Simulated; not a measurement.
# CdO: the cell at several levels of theory

One table from this session's results is given with a row withheld; the runs are named, their logs left out.

The runs shown are made with an electronic-structure code. PAW datasets, plane waves, zero pressure. All values are calculated for a non-magnetic cell, which may be hypothetical.

**Starting point**

This is the cell as the run starts from it, not yet at rest; its lengths are not the crystal's.

It is hexagonal, P6_3mc (No. 186); conventional cell a = 3.172 Å, c = 5.180 Å, 11.28 Å³ an atom. Cd has 4 O at 1.94 Å; O has 4 Cd at 1.94 Å.

As a file:

```
Cd O
1.0
     3.17209    0.00000    0.00000
    -1.58604    2.74711    0.00000
     0.00000    0.00000    5.18002
Cd O
2 2
Cartesian
  0.0000 1.8314 0.0000
  1.5860 0.9157 2.5900
  0.0000 1.8314 1.9425
  1.5860 0.9157 4.5325
```

Set-up of the first run:

Contents of input.yaml:

```yaml
crystal:
  lattice:
    - [3.1720892169, 0.0, 0.0]
    - [-1.5860446085, 2.7471098449, 0.0]
    - [0.0, 0.0, 5.1800216912]
  atoms:
    - { symbol: Cd, position: [0.3333333333, 0.6666666667, 0.0] }
    - { symbol: Cd, position: [0.6666666667, 0.3333333333, 0.5] }
    - { symbol: O, position: [0.3333333333, 0.6666666667, 0.375] }
    - { symbol: O, position: [0.6666666667, 0.3333333333, 0.875] }
kpoints:
  mp_grid: { grid: [12, 12, 4] }
hamiltonian:
  xc: pbe
scf:
  occupations: { method: fermi_dirac, width: 0.02 }
relax:
  f_tol: 0.005
  cell: {}
```

Command:

```sh
> dft run input.yaml --threads 2 --pin off --max-ram 2211MiB --backend cpu --events-out ev --progress --plain --runs-dir out
```

Among the steps run: Relaxation with PBE; r2SCAN: cell and atoms; Relaxation with PBEsol; LDA: cell and atoms; Relaxing with HSE06.

One table of the session follows, with a row left open; its other results are not shown here.

```
 level  a (Å)  c (Å)  volume (Å³/atom)
   PBE  3.670  5.797            16.902
r2SCAN  3.650  5.635            16.254
PBEsol  3.624  5.657            16.086
   LDA      ?      ?                 ?
 HSE06  3.634  5.703            16.309
```

Estimate the missing values for LDA.

As computed: a (Å): 3.584; c (Å): 5.564; volume (Å³/atom): 15.474. In the column «a (Å)» it is the lowest.

The first relaxation changed the volume by +49.8 % from the start. LDA gives the smallest cell and PBE the largest; they differ by 9.2 % in volume, a mean of 3.0 % in length. The meshes differ: PBE 12×12×4, r2SCAN 12×12×4, PBEsol 12×12×4, LDA 12×12×4, HSE06 6×6×4.

Wall time of the runs with 4 atoms in the input: PBEsol relaxation, 49 s; LDA relaxation, 65 s; PBE relaxation, 90 s; r2SCAN relaxation, 1.8 min; HSE06 relaxation, 9.2 min. They ran on 2 threads of Arm Neoverse N1. This isn't a like-for-like benchmark. The hosts were shared, so the times are rough. The program was a development build.
